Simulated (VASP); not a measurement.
Runs of VASP 6.6.1 on ScOF. The cell holds a amorphous, 12 atoms: a = 5.478 Å, b = 4.630 Å, c = 6.284 Å, α = 89.96°, β = 90.11°, γ = 91.38°. The cell was built by a generator and needn't be a form met in nature.

| task | cell | k mesh | cutoff (eV) | smearing | mesh quality | gap on the mesh (eV) | pressure (GPa) | largest force (eV/Å) |
| --- | --- | --- | --- | --- | --- | --- | --- | --- |
| single point | P1, 13.28 Å³/atom | 2 × 2 × 2, shifted | 520 | gaussian 0.1 eV | coarse | 4.83 | 0.8 | 0.13 |
| single point | P1, 12.23 Å³/atom | 4 × 4 × 4 | 520 | gaussian 0.02 eV | not flagged | 4.57 | 0.8 | (b) |
| single point | P1, 13.28 Å³/atom | 4 × 4 × 3 | 520 | gaussian 0.02 eV | not flagged | 4.50 | 0.8 | 0.13 |
| relaxation of cell and atoms | relaxed | 2 × 2 × 2, shifted | 600 | gaussian 0.1 eV | coarse | (a) | 0.0 | 0.04 |

Alike in all rows: level PBE; potentials or basis VASP PAW PBE potentials, release 64 (Sc_sv, O, F); no spin polarisation.

**Question.** Fill in the values left out.

**Answer.** (a) 4.78; (b) 0.09.

Caveats: some runs use coarse meshes.

A k mesh can miss the band edges.

Wall times with 12 atoms in the input: PBE single point (3 runs), 39 s to 4.2 min each; PBE cell relaxation, 47 min. They ran on one MPI rank of Intel Xeon 6975P-C (Granite Rapids). Launch command: `mpirun -np 1 vasp_std > vasp.out`. The times give a sense of scale, and aren't a controlled comparison. The hosts were shared with other jobs.
